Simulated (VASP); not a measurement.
## LaS: single point with PBE

LaS:

```
La S
1.0
     0.00000    2.91145    2.91145
     2.91145    0.00000    2.91145
     2.91145    2.91145    0.00000
La S
1 1
Direct
  0.00000 0.00000 0.00000
  0.50000 0.50000 0.50000
```

The cell was built by a generator and needn't be a form met in nature.

```json
{
  "Program": "VASP 6.6.1",
  "Task": "single point",
  "Functional": "PBE",
  "Potentials or basis": "VASP PAW PBE potentials, release 64 (La, S)",
  "Cutoff": "520 eV",
  "k mesh": "10 × 10 × 10",
  "Occupations": "gaussian, width 0.2832 eV",
  "Spin": "no spin polarisation"
}
```

| Quantity | Value |
| --- | --- |
| Pressure | 2.5 GPa |
| Band gap on the k mesh | none (metal or under the smearing width) |

Levels at points of the mesh, in eV from the Fermi level:
| k point | band 5 | band 6 | band 7 | band 8 | band 9 | band 10 | band 11 | band 12 |
| --- | --- | --- | --- | --- | --- | --- | --- | --- |
| (0.00, 0.00, 0.00) | -13.96 | -3.29 | -3.29 | -3.29 | 0.19 | 0.19 | 0.19 | 1.18 |
| (0.50, 0.00, 0.00) | -12.36 | -5.81 | -4.80 | -4.80 | 1.17 | 1.57 | 1.57 | 1.94 |
| (0.50, 0.50, 0.00) | -13.86 | -3.67 | -3.33 | -3.33 | -1.91 | 1.76 | 1.77 | 1.90 |

Run time: 68 s on 1 thread of Intel(R) Xeon(R) Platinum 8375C CPU @ 2.90GHz (Ice Lake), with other jobs on the host, peak memory 0.2 GiB.

Spin-orbit coupling is left out, which matters for the levels of La.
